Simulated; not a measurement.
Theory: DFT PBE, scalar-relativistic, plane waves, PAW, and for the lanthanide a 4f-in-core norm-conserving potential. All cells share a 690 eV cutoff and Γ-centred k meshes spaced at most about 0.3 Å⁻¹ (about 0.25 or finer for metals, 2π included). No spin polarisation.

These are static total energies at zero pressure.

**Question.** Order these relaxed structures of Sm2B2Rh by energy, lowest first, with the energy over the lowest of them.
1.

Space group P4/mmm (No. 123). a = 5.274 Å, b = 5.274 Å, c = 3.194 Å, α = 90.00°, β = 90.00°, γ = 90.00°
```
atom  site  symmetry       x       y       z
  Sm    2e      mmm. 0.0000  0.5000  0.5000
   B    2h       4mm  0.5000  0.5000  0.2508
  Rh    1a     4/mmm  0.0000  0.0000  0.0000
```

2.

Space group P-3m1 (No. 164). a = 3.688 Å, b = 3.688 Å, c = 7.999 Å, α = 90.00°, β = 90.00°, γ = 120.00°
| atom | site | symmetry | x | y | z |
| --- | --- | --- | --- | --- | --- |
| Sm | 2d | 3m. | 0.3333 | 0.6667 | 0.2822 |
| B | 2d | 3m. | 0.3333 | 0.6667 | 0.9249 |
| Rh | 1a | -3m. | 0.0000 | 0.0000 | 0.0000 |

**Answer.** 2 (0 meV/atom), 1 (44 meV/atom). Counting B atoms around Rh and Sm (those within 1.25 times the shortest such distance or 1.15 times the sum of covalent radii, 1.27 where that leaves under three; a plus sign parts nearer from farther groups; the shortest distance is added where it exceeds 1.18 times the sum of covalent radii): cell 2 has Sm 4, Rh 6; cell 1 has Sm 4, Rh 8+8 from 3.8 Å. Cell 1 holds B–B chains (shortest 1.59 Å); in cell 2 the shortest B–B distance is 2.45 Å. Both come from invented guesses.

Cells relaxed within their symmetry can be saddle points. Some candidate types were left out of the draw beforehand, so a known form may be missing.

The lanthanide is trivalent by construction, without f bands, f moments or other valences.
